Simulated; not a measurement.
YP (zincblende structure)

Method: PBEsol, scalar-relativistic; no spin polarisation; PAW, 420 eV, 8×8×8 k-mesh, Gaussian smearing of 0.05 eV. The datasets are the program's generated set soft_2.

Space group F-43m (No. 216). a = 6.224 Å, b = 6.224 Å, c = 6.224 Å, α = 90.00°, β = 90.00°, γ = 90.00°
```csv
atom,site,symmetry,x,y,z
Y,4a,-43m,0.0000,0.0000,0.0000
P,4d,-43m,0.2500,0.2500,0.7500
```

This is a trial structure; measured cells of the compound in the Crystallography Open Database are in space group Fm-3m (rock salt).

The cell above was scaled in volume, its shape and atoms being fixed by the lattice's symmetry. Energies are counted from the cell above.

| V (Å³/atom) | ΔE (meV/atom) | P from the stress (GPa) |
| --- | --- | --- |
| 28.932 | 9.46 | 2.60 |
| 29.535 | 2.29 | 1.24 |
| 30.137 | 0.00 | 0.00 |
| 30.740 | 2.15 | -1.13 |
| 31.343 | 8.35 | -2.15 |

**Question.** Do the energies and the pressures agree? Compare −ΔE/ΔV between neighbouring points (1 meV/Å³ = 0.1602 GPa) with the mean of their pressures.

**Answer.** 
| interval (Å³/atom) | −ΔE/ΔV (GPa) | mean P (GPa) |
| --- | --- | --- |
| 28.93 to 29.53 | 1.9 | 1.9 |
| 29.53 to 30.14 | 0.6 | 0.6 |
| 30.14 to 30.74 | -0.6 | -0.6 |
| 30.74 to 31.34 | -1.6 | -1.6 |
They differ by 0.01 GPa at most.

**Question.** What do the two routes give for V0, B0 and B0′?

**Answer.** A third-order Birch–Murnaghan fit of the energies: V0 = 30.14 Å³/atom, B0 = 59 GPa, B0′ = 3.7. A polynomial of P in ln V, with B = −dP/d ln V at P = 0: V0 = 30.14 Å³/atom, B0 = 59 GPa, B0′ = 3.7.

B0·V0 = 59.0 GPa × 30.14 Å³ = 11.09 eV/atom sets the scale: near the minimum ΔE ≈ ½ B0 V0 x², with x = V/V0 − 1, and a pressure of 0.6 GPa squeezes the volume by about 1 %. At the ends of the curve: x = −4.0 % predicts 8.9 meV/atom and the run gives 9.5; x = +4.0 % predicts 8.9 meV/atom and the run gives 8.3. The curve is steeper than the parabola on the compressed side and flatter on the expanded side: the bulk modulus rises with pressure.

Time and hardware: 5 of the runs behind this (PBEsol single point; inputs of 2 atoms) took 1.3 to 6.8 s of wall time each (median 1.4 s), on 4 threads (processor not recorded). Launch command: `dft run input.yaml --threads 4 --pin off --max-ram 4096MiB --backend cpu --events-out ev --progress --plain --runs-dir out`. The program was a development build.
